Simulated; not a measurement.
# Relaxation of ZrGeSe

The start is ZrGeSe, a structure type of another compound, with these elements put in. Where does it settle when we relax cell and atoms, and what is it like there?

All numbers below are computed with an electronic-structure code (DFT, PBE, spin-orbit coupling, plane waves, PAW).

## 1. The system as given

Symmetry: P4/nmm, No. 129, tetragonal system. Conventional cell: a = 3.743 Å, b = 3.743 Å, c = 8.295 Å, α = 90.00°, β = 90.00°, γ = 90.00°. Around Ge (site symmetry -4m2) lie 4 Ge at 2.65 Å and 4 Zr at 2.96 Å. Zr (site symmetry 4mm) has 5 Se at 2.78 to 2.86 Å and 4 Ge at 2.96 Å as nearest neighbours. Se (site symmetry 4mm) is surrounded by 5 Zr at 2.78 to 2.86 Å.

In its conventional cell, by symmetry (the run takes the cell typed in the input):

```cif
data_structure
_symmetry_space_group_name_H-M 'P4/nmm:1'
_symmetry_Int_Tables_number 129
_cell_length_a 3.7430
_cell_length_b 3.7430
_cell_length_c 8.2948
_cell_angle_alpha 90.000
_cell_angle_beta 90.000
_cell_angle_gamma 90.000
_cell_volume 116.21
loop_
_atom_site_label
_atom_site_type_symbol
_atom_site_symmetry_multiplicity
_atom_site_Wyckoff_symbol
_atom_site_fract_x
_atom_site_fract_y
_atom_site_fract_z
_atom_site_occupancy
Ge1 Ge 2 a 0.00000 0.00000 0.00000 1
Zr1 Zr 2 c 0.00000 0.50000 0.27700 1
Se1 Se 2 c 0.00000 0.50000 0.62200 1
```

It starts from an earlier solution of the starting cell (checkpoint.read).

## 2. The relaxation

Input file input.yaml:

```yaml
crystal:
  lattice:
    - [3.743029, 0.0, 0.0]
    - [0.0, 3.743029, 0.0]
    - [0.0, 0.0, 8.294801]
  atoms:
    - { symbol: Ge, position: [0.0, 0.0, 0.0] }
    - { symbol: Ge, position: [0.5, 0.5, 0.0] }
    - { symbol: Zr, position: [0.0, 0.5, 0.277] }
    - { symbol: Zr, position: [0.5, 0.0, 0.723] }
    - { symbol: Se, position: [0.0, 0.5, 0.622] }
    - { symbol: Se, position: [0.5, 0.0, 0.378] }
  symmetry: { tolerance: 0.0003 }
kpoints:
  mp_grid: { grid: [5, 5, 3], shift: [0, 0, 0] }
magnetization:
  noncollinear: true
  spin_orbit: true
scf:
  occupations: { method: fermi_dirac, width: 0.0638 }
  lower_state_search: "off"
hamiltonian:
  pseudopotentials: { kind: paw_fr }
  xc: pbe
basis:
  ecutwfc: 420
  fft_grid_basis: typed
relax:
  max_steps: 40
  cell: { p_target: 0.0 }
output:
  forces: true
  stress: true
  eigenvalues: true
  bader: true
  populations: true
  elf: true
  write_potential: true
  volumetric_format: npy
  dos:
    e_range: [-12, 8]
    de: 0.05
    projected: { site_lists: { Ge: [Ge], Se: [Se], Zr: [Zr] } }
    method: { smearing: { sigma: 0.1, scheme: gaussian } }
checkpoint:
  read: saved_state
```

Run with:

```bash
> dft run input.yaml --threads 2 --pin off --max-ram 3584MiB --backend cpu --events-out ev --progress --plain --runs-dir out
```

Log (excerpt; [...] marks lines left out):

```text
Warning: checkpoint.read: basis.xc_grid differs: saved 1, current 2 (points along each axis for each point of the dense box; where the key is left out runs that use forces, runs that use the stress, dielectric runs by a finite field, finite-displacement phonons, runs of [...]
Warning: RAYON_NUM_THREADS=2 ignored (pool sized by the plan → 2); use --threads N
[...]
Pseudopotentials: kind: paw_fr
Pseudopotential: Ge, paw_fr, valence charge 14, recommended cutoff 420 eV (normal), Ge.paw#standard-fr
Pseudopotential: Zr, paw_fr, valence charge 12, recommended cutoff 420 eV (normal), Zr.paw#standard-fr
Pseudopotential: Se, paw_fr, valence charge 16, recommended cutoff 420 eV (normal), Se.paw#standard-fr
Functional definition: PBE
[...]
non-collinear run that drives no moment, with spin-orbit: no starting moment large enough to seed its density (crystal.atoms[].spin), no starting occupations that ask for one, no magnetisation constraint and no magnetic field, so the semilocal B_xc is pinned to zero
Crystal: 6 atoms, lattice volume = 116.212 Å³
Basis set: ecut = 420 eV, 2283 PW (Γ), exchange–correlation on 54×54×120 points (8 copies of the dense FFT grid, shifted against one another)
Bands: 102, of which v1, the nominal top of the filled ones, is band 84 counted from 1 (83 counted from 0)
Symmetry: 16 space group operations + 16 with time reversal
Magnetic group: BNS 129.412 (UNI 1072), of the structure as read, at distance tolerance 1.5e-3 Å
k-points: 12 of 75
Projection manifold: j_resolved (fully-relativistic pseudo-atomic orbitals)
[...]
SCF iter   1: F=—  HF=-27904.135845 eV  |F-HF|=—  |Δ(HF+E_count)|=         —  Δρ=3.11e-3  dr2=2.30e-3  dr2_m=0.00e0 (ungated)  ethr=2.45e-6  |M|=0.00e0 ∫|m|=0.00e0 μB  |m|>n=0.0e0 m-floor=0.0e0 τ_xc=0.0e0  β_m=0.30  ⟨swp⟩=2.1  Hψ=4073  notcnv=0
[...]
spin=Noncollinear: Kerker preconditioning applied to the charge; magnetization (m_x, m_y, m_z) channels mix plain (no charge-response kernel on spin).
[...]
relax step   1: F+E_penalty+E_count = -27904.14345368 eV  Δ(F+E_penalty+E_count) = +0.000e0 eV  max|allowed force component| = 1.325e0 eV/Å  Δτ_max = 0.0000 Å  P = +0.536 GPa  Ω = 116.212 Å³  (7 SCF iters, dr2 threshold 1.00e-7 eV, accepted)
[...]
relax step   3: F+E_penalty+E_count = -27904.29739706 eV  Δ(F+E_penalty+E_count) = -1.462e-1 eV  max|allowed force component| = 1.007e-1 eV/Å  Δτ_max = 0.0905 Å  P = -0.379 GPa  Ω = 117.229 Å³  energy of the carried Pulay correction = -1.596e-4 eV  (8 SCF iters, dr2 threshold 6.00e-7 eV, accepted)
[...]
relax step   4: F+E_penalty+E_count = -27904.29965322 eV  Δ(F+E_penalty+E_count) = -2.256e-3 eV  max|allowed force component| = 2.937e-2 eV/Å  Δτ_max = 0.0091 Å  P = -0.052 GPa  Ω = 116.974 Å³  energy of the carried Pulay correction = -1.198e-4 eV  (6 SCF iters, dr2 threshold 6.00e-7 eV, accepted)
[...]
[...]
```

## 3. The log goes on

Output, continued:

```text
relax step   5: F+E_penalty+E_count = -27904.30008834 eV  Δ(F+E_penalty+E_count) = -4.351e-4 eV  max|allowed force component| = 2.452e-2 eV/Å  Δτ_max = 0.0065 Å  P = +0.149 GPa  Ω = 116.815 Å³  energy of the carried Pulay correction = -9.481e-5 eV  (7 SCF iters, dr2 threshold 7.66e-8 eV, accepted)
[... 12 lines left out ...]
relax step   6: F+E_penalty+E_count = -27904.30021450 eV  Δ(F+E_penalty+E_count) = -1.262e-4 eV  max|allowed force component| = 1.937e-3 eV/Å  Δτ_max = 0.0044 Å  P = -0.058 GPa  Ω = 117.077 Å³  energy of the carried Pulay correction = -1.359e-4 eV  (6 SCF iters, dr2 threshold 7.90e-8 eV, accepted)
[... 12 lines left out ...]
relax step   7: F+E_penalty+E_count = -27904.30024370 eV  Δ(F+E_penalty+E_count) = -2.920e-5 eV  max|allowed force component| = 5.284e-4 eV/Å  Δτ_max = 0.0007 Å  P = +0.007 GPa  Ω = 116.996 Å³  energy of the carried Pulay correction = -1.232e-4 eV  (6 SCF iters, dr2 threshold 1.03e-8 eV, accepted)
Basis set: ecut = 420 eV, 2301 PW (Γ), exchange–correlation on 50×50×120 points (8 copies of the dense FFT grid, shifted against one another)
Projection manifold: j_resolved (fully-relativistic pseudo-atomic orbitals)
Initial wavefunctions: pseudopotential atomic-orbital guess (no wavefunctions were taken with the density)
iter 1 solved again at ethr=1.85e-8 eV; its pass at ethr=3.10e-3 eV (dr2=1.55e-5 eV) is discarded
SCF iter   1: F=—  HF=-27904.298220 eV  |F-HF|=—  |Δ(HF+E_count)|=         —  Δρ=6.00e-4  dr2=8.85e-6  dr2_m=0.00e0 (ungated)  ethr=1.85e-8  |M|=0.00e0 ∫|m|=0.00e0 μB  |m|>n=0.0e0 m-floor=0.0e0 τ_xc=0.0e0  β_m=0.30  ⟨swp⟩=3.1  Hψ=4702  notcnv=0
preconditioner: auto → Kerker (q_TF=auto, 2.582 Å⁻¹)  [metal: Δε(μ)=0.059 eV  Ē_g=7.812 eV  σ=0.064 eV  W_gap=0.23  n_scr=38 (ndim 8)  ℏωp=18.2 eV  f_vac=0.000  D(μ)=2.55/eV (n_scr^D=16)]
spin=Noncollinear: Kerker preconditioning applied to the charge; magnetization (m_x, m_y, m_z) channels mix plain (no charge-response kernel on spin).
SCF iter   2: F=—  HF=-27904.299398 eV  |F-HF|=—  |Δ(HF+E_count)|=   1.18e-3  Δρ=4.23e-4  dr2=4.37e-6  dr2_m=0.00e0 (ungated)  ethr=1.05e-8  |M|=0.00e0 ∫|m|=0.00e0 μB  |m|>n=0.0e0 m-floor=0.0e0 τ_xc=0.0e0  β_m=0.65  ⟨swp⟩=1.0  Hψ=612  notcnv=0
SCF iter   3: F=—  HF=-27904.300387 eV  |F-HF|=—  |Δ(HF+E_count)|=   9.90e-4  Δρ=2.90e-6  dr2=1.38e-9  dr2_m=0.00e0 (ungated)  ethr=5.20e-9  |M|=0.00e0 ∫|m|=0.00e0 μB  |m|>n=0.0e0 m-floor=0.0e0 τ_xc=0.0e0  β_m=0.64  ⟨swp⟩=2.0  Hψ=713  notcnv=0
SCF iter   4: F=—  HF=-27904.300387 eV  |F-HF|=—  |Δ(HF+E_count)|=   4.45e-8  Δρ=5.15e-7  dr2=2.91e-10  dr2_m=0.00e0 (ungated)  ethr=1.00e-12  |M|=0.00e0 ∫|m|=0.00e0 μB  |m|>n=0.0e0 m-floor=0.0e0 τ_xc=0.0e0  β_m=0.59  ⟨swp⟩=7.2  Hψ=3411  notcnv=0
SCF iter   5: F=—  HF=-27904.300387 eV  |F-HF|=—  |Δ(HF+E_count)|=  2.04e-10  Δρ=2.92e-7  dr2=1.20e-10  dr2_m=0.00e0 (ungated)  ethr=1.00e-12  |M|=0.00e0 ∫|m|=0.00e0 μB  |m|>n=0.0e0 m-floor=0.0e0 τ_xc=0.0e0  β_m=0.79  ⟨swp⟩=2.0  Hψ=797  notcnv=0
SCF iter   6: F=-27904.300387 eV  HF=-27904.300387 eV  |F-HF|=1.09e-11  |Δ(HF+E_count)|=  6.55e-11  Δρ=5.16e-8  dr2=1.46e-11  dr2_m=0.00e0 (ungated)  ethr=1.00e-12  |M|=0.00e0 ∫|m|=0.00e0 μB  |m|>n=0.0e0 m-floor=0.0e0 τ_xc=0.0e0  ⟨swp⟩=5.0  Hψ=2605  notcnv=0
SCF 8 converged in 6 iterations: F = -27904.300387 eV  dr2 = 1.46e-11
relax step   8: F+E_penalty+E_count = -27904.30038745 eV  Δ(F+E_penalty+E_count) = -1.438e-4 eV  max|allowed force component| = 4.710e-4 eV/Å  Δτ_max = 0.0000 Å  P = +0.007 GPa  Ω = 116.996 Å³  stress off target by 7.68e-3 GPa  SCF on the basis re-selected at this cell (its energy is not comparable with the rows above)  (6 SCF iters)
basis re-selected at this cell: Δ(F+E_penalty+E_count) = -1.438e-4 eV, ΔP = +0.000 GPa vs the last step (what re-selecting the basis moved, of the pressure what is left beyond the Pulay correction that the steps carried, after the strain that the cell walked since its last selection, with what the two solves' SCF thresholds leave and, on support functions, any second-order correction that the steps lacked; it is no measure of the basis error at this ecutwfc). The dense FFT grid was sized anew with the basis: this SCF ran on 25×25×60 points, the steps before it on 27×27×60, so part of this shift can come from that change (see relax.cell in the input reference). This SCF's stress stands 7.68e-3 GPa from its target on what of the cell is left free (relax.cell.stress_tol is 5.00e-2 GPa) and its largest allowed force component is 4.71e-4 eV/Å (relax.f_tol is 1.00e-2 eV/Å): within both
SCF converged after 6 iterations
Magnetization: |M| = 0.0000 μB,  M = (+0.0000, +0.0000, +0.0000) μB
Absolute magnetization: 0.0000 μB (∫|m|)
  site 0: m = (+0.0000, +0.0000, +0.0000) μB, |m| = 0.0000 μB  (R = 1.09 Å)
  site 1: m = (+0.0000, +0.0000, +0.0000) μB, |m| = 0.0000 μB  (R = 1.09 Å)
  site 2: m = (+0.0000, +0.0000, +0.0000) μB, |m| = 0.0000 μB  (R = 1.16 Å)
  site 3: m = (+0.0000, +0.0000, +0.0000) μB, |m| = 0.0000 μB  (R = 1.16 Å)
  site 4: m = (+0.0000, +0.0000, +0.0000) μB, |m| = 0.0000 μB  (R = 1.16 Å)
  site 5: m = (+0.0000, +0.0000, +0.0000) μB, |m| = 0.0000 μB  (R = 1.16 Å)
Free energy (F): -27904.300387 eV
Harris-Foulkes:  -27904.300387 eV  (|F-HF|=1.09e-11)
Internal energy: -27904.267547 eV  (E = F + TS)
E sigma→0 (E₀):  -27904.283967 eV
Entropy (-TS):   -0.032840 eV (-5.473 meV/atom)
Fermi energy:    13.697726 eV
--- Per-component energies (eV) ---
  E_band       = -1000.877988
  E_kinetic    = 1129.256192
  E_local      = -9772.670372  (includes V_loc(G=0)·N_el)
  E_nonlocal   = -195.694189
  E_hartree    = 4449.504677
  E_xc         = -686.993704
  E_vxc        = -713.229930  (∫ρ·V_xc dr)
  E_paw        = -13772.280244  (= ΣΔE_a)
  E_vpaw       = -347.548428  (= ΣTr[D̂ρ^β])
  E_aug_tail   = -0.000608  (compensation charges beyond the density's cutoff)
  E_ewald      = -9055.389300
  E_smearing   = -0.032840  (= −TS)
  E_closure    = 0.000000  (closes the sum)
  Σ components = -27904.300387   (vs F -27904.300387, Δ=0.00e0)
--- Forces (eV/Å), atoms counted from 1 ---
  atom   1  Ge    -0.00000000     0.00000000     0.00000000
  atom   2  Ge     0.00000000    -0.00000000     0.00000000
  atom   3  Zr     0.00000000     0.00000000    -0.00011914
  atom   4  Zr    -0.00000000     0.00000000     0.00011914
  atom   5  Se    -0.00000000     0.00000000    -0.00047096
  atom   6  Se     0.00000000     0.00000000     0.00047096
  max |Σ_I F_I| component: 0.00e0 eV/Å
--- Stress (GPa, compression-positive) ---
        0.006990       0.000000       0.000000
        0.000000       0.006990      -0.000000
        0.000000      -0.000000       0.007676
  P = ⅓ Tr σ = 0.0072 GPa (0.072 kbar)
--- Band table (eV; the first three rows and the last of 12) ---
  k-point 0: bands = ["-36.1184", "-36.1184", "-36.1182", "-36.1182", "-35.1827", "-35.1827", "-35.1820", "-35.1820", "-35.1671", "-35.1671", "-35.1660", "-35.1660", "-34.2931", "-34.2931", "-34.2925", "-34.2925", "-34.2792", "-34.2792", "-34.2775", "-34.2775", "-34.2725", "-34.2725", "-34.2721", "-34.2721", "-15.3415", "-15.3415", "-15.3328", "-15.3328", "-13.6087", "-13.6087", "-13.5876", "-13.5876", "-13.5623", "-13.5623", "-13.5618", "-13.5618", "-11.3093", "-11.3093", "-11.2311", "-11.2311", "-11.1681", "-11.1681", "-11.1595", "-11.1595", "-10.7089", "-10.7089", "-10.6784", "-10.6784", "-10.5978", "-10.5978", "-10.5456", "-10.5456", "-10.5403", "-10.5403", "-10.5369", "-10.5369", "-1.1990", "-1.1990", "0.1847", "0.1847", "1.6594", "1.6594", "8.2806", "8.2806", "8.6661", "8.6661", "9.6334", "9.6334", "9.9360", "9.9360", "10.1377", "10.1377", "11.0306", "11.0306", "11.1079", "11.1079", "11.5187", "11.5187", "11.6933", "11.6933", "12.0049", "12.0049", "12.7342", "12.7342", "13.3248", "13.3248", "13.9030", "13.9030", "14.7189", "14.7189", "14.8302", "14.8302", "14.8402", "14.8402", "14.9466", "14.9466", "16.2645", "16.2645", "17.2556", "17.2556", "17.3116", "17.3116"]
  k-point 1: bands = ["-36.1184", "-36.1184", "-36.1182", "-36.1182", "-35.1827", "-35.1827", "-35.1820", "-35.1820", "-35.1671", "-35.1671", "-35.1660", "-35.1660", "-34.2931", "-34.2931", "-34.2925", "-34.2925", "-34.2792", "-34.2792", "-34.2775", "-34.2775", "-34.2725", "-34.2725", "-34.2721", "-34.2721", "-15.3401", "-15.3401", "-15.3341", "-15.3341", "-13.6054", "-13.6054", "-13.5909", "-13.5909", "-13.5644", "-13.5644", "-13.5596", "-13.5596", "-11.3093", "-11.3093", "-11.2311", "-11.2311", "-11.1680", "-11.1680", "-11.1595", "-11.1595", "-10.7089", "-10.7089", "-10.6784", "-10.6784", "-10.5978", "-10.5978", "-10.5456", "-10.5456", "-10.5403", "-10.5403", "-10.5369", "-10.5369", "-1.1554", "-1.1554", "0.0851", "0.0851", "1.7208", "1.7208", "7.7187", "7.7187", "9.6583", "9.6583", "9.8209", "9.8209", "9.9839", "9.9839", "10.1878", "10.1878", "10.9137", "10.9137", "11.0177", "11.0177", "11.3787", "11.3787", "11.5355", "11.5355", "11.8497", "11.8497", "12.0626", "12.0626", "13.5826", "13.5826", "14.2160", "14.2160", "14.7383", "14.7383", "14.8178", "14.8178", "15.0024", "15.0024", "15.1076", "15.1076", "15.9884", "15.9884", "16.9670", "16.9670", "17.0173", "17.0173"]
  k-point 2: bands = ["-36.1160", "-36.1160", "-36.1157", "-36.1157", "-35.1826", "-35.1826", "-35.1820", "-35.1820", "-35.1670", "-35.1670", "-35.1660", "-35.1660", "-34.2930", "-34.2930", "-34.2925", "-34.2925", "-34.2790", "-34.2790", "-34.2776", "-34.2776", "-34.2725", "-34.2725", "-34.2721", "-34.2721", "-15.3523", "-15.3523", "-15.3444", "-15.3444", "-13.6226", "-13.6226", "-13.6069", "-13.6069", "-13.5770", "-13.5770", "-13.5717", "-13.5717", "-11.2914", "-11.2914", "-11.2274", "-11.2274", "-11.1640", "-11.1640", "-11.1576", "-11.1576", "-10.7054", "-10.7054", "-10.6689", "-10.6689", "-10.5929", "-10.5929", "-10.5650", "-10.5650", "-10.5564", "-10.5564", "-10.5430", "-10.5430", "-0.9145", "-0.9145", "0.2858", "0.2858", "2.0207", "2.0207", "7.5638", "7.5638", "7.9212", "7.9212", "8.5833", "8.5833", "10.0145", "10.0145", "10.1570", "10.1570", "10.2661", "10.2661", "11.2050", "11.2050", "11.3251", "11.3251", "12.0439", "12.0439", "12.2733", "12.2733", "12.7350", "12.7350", "14.1722", "14.1722", "14.2649", "14.2649", "14.3155", "14.3155", "14.8196", "14.8196", "15.0963", "15.0963", "16.0505", "16.0505", "16.2957", "16.2957", "16.6483", "16.6483", "17.2966", "17.2966"]
  k-point 11: bands = ["-36.1066", "-36.1066", "-36.1064", "-36.1064", "-35.1814", "-35.1814", "-35.1809", "-35.1809", "-35.1667", "-35.1667", "-35.1666", "-35.1666", "-34.2918", "-34.2918", "-34.2917", "-34.2917", "-34.2784", "-34.2784", "-34.2782", "-34.2782", "-34.2722", "-34.2722", "-34.2722", "-34.2722", "-15.3910", "-15.3910", "-15.3889", "-15.3889", "-13.6772", "-13.6772", "-13.6768", "-13.6768", "-13.6164", "-13.6164", "-13.6129", "-13.6129", "-11.2570", "-11.2570", "-11.2470", "-11.2470", "-11.1540", "-11.1540", "-11.1527", "-11.1527", "-10.6931", "-10.6931", "-10.6877", "-10.6877", "-10.5962", "-10.5962", "-10.5916", "-10.5916", "-10.5399", "-10.5399", "-10.5326", "-10.5326", "0.0721", "0.0721", "0.2310", "0.2310", "4.5827", "4.5827", "5.7504", "5.7504", "7.4663", "7.4663", "7.8643", "7.8643", "8.3943", "8.3943", "9.0010", "9.0010", "9.6470", "9.6470", "10.0678", "10.0678", "10.2475", "10.2475", "10.4439", "10.4439", "11.3021", "11.3021", "11.5320", "11.5320", "14.9668", "14.9668", "15.1790", "15.1790", "15.7008", "15.7008", "15.8387", "15.8387", "16.0919", "16.0919", "16.6495", "16.6495", "16.7829", "16.7829", "17.5940", "17.5940", "17.8958", "17.8958"]
--- Relaxed structure (7 steps of the walk, 7 accepted, 1 SCFs on fresh bases) ---
  F+E_penalty+E_count = -27904.30038745 eV   max|allowed force component| = 4.710e-4 eV/Å   (the final SCF, on the basis selected at the relaxed cell)
  cell:  # Å, volume = 116.9958 Å³
    - [3.729454284679834, 4.339344210471451e-34, 5.022559531816438e-33]
    - [3.877711847655339e-34, 3.729454284679834, 1.4956888555242022e-33]
    - [1.1416767613135927e-32, 3.3145458970504924e-33, 8.411623748763112]
  atoms:
    - { symbol: Ge, position: [-9.965150170624344e-34, -2.894275181191009e-35, 1.230839710027014e-19] }
    - { symbol: Ge, position: [0.5, 0.5, 1.2308397100270298e-19] }
    - { symbol: Zr, position: [-2.63901620448569e-33, 0.5, 0.26243511314830253] }
    - { symbol: Zr, position: [0.5, 2.5726890499475726e-35, 0.7375648868516974] }
    - { symbol: Se, position: [3.252441741745969e-33, 0.5, 0.6209430209444692] }
    - { symbol: Se, position: [0.5, -3.215861312434455e-36, 0.37905697905553093] }
--- Löwdin populations: 6 sites ---
  site symbol       q [e]
     0     Ge     14.1700
     1     Ge     14.1700
     2     Zr     11.4775
     3     Zr     11.4775
     4     Se     16.2448
     5     Se     16.2448
  spilling = 0.002563 (of n_electrons = 84.000000)
--- Bader charges: 6 sites ---
  site symbol  charge [e]  shift [e]  m_x [muB]  m_y [muB]  m_z [muB]
     0     Ge     -0.5641     0.0000     0.0000     0.0000     0.0000
     1     Ge     -0.5641     0.0000     0.0000     0.0000     0.0000
     2     Zr      1.6052     0.0002     0.0000     0.0000     0.0000
     3     Zr      1.6052     0.0002     0.0000     0.0000     0.0000
     4     Se     -1.0411     0.0002     0.0000     0.0000     0.0000
     5     Se     -1.0412     0.0002     0.0000     0.0000     0.0000
  estimated error of the sums over rays = 6.9e-4 e
```

It took 3 min on 2 threads of an Arm CPU, shared host; peak memory 0.99 GiB.

Relaxation path:

| step | energy from step 1 (eV/cell) | largest force component (eV/Å) | pressure (GPa) | volume (Å³) |
| --- | --- | --- | --- | --- |
| 1 | 0.0000 | 1.3252 | 0.54 | 116.21 |
| 2 | -0.0077 | 1.3615 | 1.59 | 115.87 |
| 3 | -0.1539 | 0.1007 | -0.38 | 117.23 |
| 4 | -0.1562 | 0.0294 | -0.05 | 116.97 |
| 5 | -0.1566 | 0.0245 | 0.15 | 116.81 |
| 6 | -0.1568 | 0.0019 | -0.06 | 117.08 |
| 7 | -0.1568 | 0.0005 | 0.01 | 117.00 |
| 8 | -0.1569 | 0.0005 | 0.01 | 117.00 |

Step 1 is the start. Step 8 repeats the geometry before on a plane-wave basis chosen anew for that cell, so the energy can jump there without any move; the table keeps such jumps.

| input's cell | before | after | change |
| --- | --- | --- | --- |
| a (Å) | 3.743 | 3.729 | -0.4 % |
| b (Å) | 3.743 | 3.729 | -0.4 % |
| c (Å) | 8.295 | 8.412 | +1.4 % |
| volume (Å³/atom) | 19.37 | 19.50 | +0.7 % |

The largest move, 0.12 Å, apart from the change of the cell, is shared by several atoms, Zr3 among them.

## 4. Total and projected density of states

States per cell by energy window, from dos.tsv and pdos.tsv (Gaussian smearing of 0.1 eV; eV from the Fermi level):

| from | to | total | Ge s | Ge p | Se p | Zr d |
| --- | --- | --- | --- | --- | --- | --- |
| -8.0 | -7.0 | 0.27 | 0.22 | 0.01 | 0.00 | 0.04 |
| -7.0 | -6.0 | 1.32 | 0.33 | 0.25 | 0.44 | 0.21 |
| -6.0 | -5.0 | 3.28 | 0.06 | 0.42 | 2.03 | 0.49 |
| -5.0 | -4.0 | 2.83 | 0.11 | 0.50 | 1.47 | 0.53 |
| -4.0 | -3.0 | 5.67 | 0.10 | 0.90 | 3.15 | 1.32 |
| -3.0 | -2.0 | 3.32 | 0.03 | 1.21 | 0.82 | 1.16 |
| -2.0 | -1.0 | 3.54 | 0.09 | 1.21 | 0.74 | 1.39 |
| -1.0 | 0.0 | 0.66 | 0.05 | 0.11 | 0.11 | 0.35 |
| 0.0 | 1.0 | 2.66 | 0.06 | 0.26 | 0.24 | 1.92 |
| 1.0 | 2.0 | 5.62 | 0.28 | 0.45 | 0.37 | 4.04 |
| 2.0 | 3.0 | 5.77 | 0.33 | 0.59 | 0.63 | 3.75 |

The bands computed are complete only to about 3.3 eV above the Fermi level.

## 5. How the electrons are shared

By element, from the tables in the log (a charge is positive for electrons lost): Löwdin charges also hold the electrons that the projection spills.

| element | atoms | Bader charge (e) | Bader volume (Å³) | Löwdin charge (e) |
| --- | --- | --- | --- | --- |
| Ge | 2 | -0.56 | 19.5 | -0.17 |
| Zr | 2 | +1.61 | 14.5 | +0.52 |
| Se | 2 | -1.04 | 24.5 | -0.24 |

Löwdin charges rest on a small set of atomic orbitals that misses 0.3 % of the electrons, so they need not add up to the cell's charge and can differ from Bader's even in sign.

(Continued in part 2 of 2.)
